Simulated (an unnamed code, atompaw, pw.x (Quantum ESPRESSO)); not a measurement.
# Equation-of-state test of one PAW (atompaw) potential (K (Z = 19))

```
Element                 : potassium (K)
Generator               : atompaw 4.2.0.5
Type                    : PAW
Functional              : PBE
Relativity              : scalar-relativistic
Frozen core             : [Ne]
Valence charge          : 9
Reference configuration : 3s2 3p6 4s1 4p0
Partial waves           : 3s (bound): rc 1.95 bohr; 4s (bound): rc 2.30 bohr; 3p (bound): rc 2.05 bohr; 4p (bound, empty): rc 2.75 bohr; 3d channel at 0.25 Ry: rc 2.75 bohr
Local potential         : bessel scheme, radius 2.05 bohr
Core correction         : smooth core density matched at 1.45 bohr
Augmentation charge     : sinc compensation charge, radius 2.45 bohr; PAW radius 2.75 bohr; waves and projectors: custom rrkj gramschmidtortho
```

Atomic tests: cutoffs needed: 18 Ry and 30 Ry (the cutoffs (Ry, on a coarse ladder) from which the occupation-weighted sum of valence levels, in a spherical-Bessel basis at the reference potential, stays within 10 and 1 mRy of its value at 400 Ry); ghost test: no extra level below or beside the all-electron valence levels (s, p, d, f tested) (spherical-Bessel basis up to 400 Ry, 20 bohr box); lowest eigenvalue of the overlap operator: 0.06 (p channel).

Crystal test: fcc K in pw.x 7.5, no spin, 9³ k-points, Fermi–Dirac smearing 0.01 Ry, cutoffs 40/400 Ry. The reference is all-electron LAPW (unnamed code) with the same functional, mesh and smearing; V0 and B0 come from Birch–Murnaghan fits to the pressures at five volumes. Errors are pseudo minus all-electron; Δ is the rms difference of the E(V) curves that follow from these fits, minima aligned, over ±6 % about the mean V0. Mesh and smearing are coarse, so the numbers serve the comparison and aren't converged zero-temperature values; the lattice is a test structure that the element need not adopt.

| V (Å³/atom) | P all-electron (GPa) | P pseudo (GPa) |
| --- | --- | --- |
| 70.778 | 0.19 | 0.21 |
| 72.640 | 0.09 | 0.10 |
| 74.503 | -0.01 | 0.01 |
| 76.366 | -0.09 | -0.07 |
| 78.228 | -0.16 | -0.14 |

All-electron: a0 = 6.675 Å (V0 = 74.37 Å³/atom), B0 = 3.5 GPa.

Pseudopotential: mean pressure error (GPa): +0.02; a0 (Å): 6.687; a0 error (%): +0.17; B0 error (%): +0.3; Δ (meV/atom): 0.3.

At the middle volume, how do free energy and pressure move when the wave cutoff is lowered (ecutrho held at 400 Ry)?

```json
{"cutoff (Ry)": "18", "shift of F (meV/atom)": "+76.5", "shift of P (GPa)": "-1.08"}
{"cutoff (Ry)": "24", "shift of F (meV/atom)": "+28.1", "shift of P (GPa)": "-0.07"}
{"cutoff (Ry)": "32", "shift of F (meV/atom)": "+3.3", "shift of P (GPa)": "-0.06"}
```

The 8 pw.x runs together took about 3.2 min on one core of a shared server CPU.
